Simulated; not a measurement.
The cell below belongs to a search over invented structures; it isn't taken from experiment.

Input and command of a plane-wave DFT calculation:

```yaml
crystal:
  lattice:
    - [4.0185856762, 0.0, 0.0]
    - [0.0, 4.0185856762, 0.0]
    - [0.0, 0.0, 7.66056897]
  atoms:
    - { symbol: Zn, position: [0.5, 0.5, 0.0] }
    - { symbol: Zn, position: [0.0, 0.0, 0.0] }
    - { symbol: O, position: [0.5, 0.0, 0.0] }
    - { symbol: O, position: [0.0, 0.5, 0.0] }
    - { symbol: O, position: [0.0, 0.0, 0.4199707773], spin: 0.59 }
    - { symbol: O, position: [0.0, 0.0, 0.5800292227], spin: 0.59 }
basis:
  ecutwfc: 420
kpoints:
  mp_grid: { grid: [10, 10, 6] }
hamiltonian:
  xc: pbe
scf:
  occupations: { method: gaussian, width: 0.1 }
output:
  forces: true
  stress: true
  eigenvalues: true
  populations: true
magnetization:
  spin_polarized: true
relax:
  adjacent_minimum: "off"
  f_tol: 0.01
  max_steps: 80
  cell: { stress_tol: 0.05 }
```

```bash
dft run input.yaml --threads 1 --pin off --max-ram 2560MiB --backend cpu --events-out ev --progress --plain --runs-dir out
```

Processor: Intel(R) Xeon(R) 6975P-C (Granite Rapids), 1 thread, on a host shared with other jobs.

Estimate time, memory and problem size.

About 7.5 min, peak memory 0.78 GiB. It solves 31 bands at 84 k points (after reduction by symmetry) with about 2603 plane waves (on the last cell), in 209 SCF iterations over 16 ionic steps.
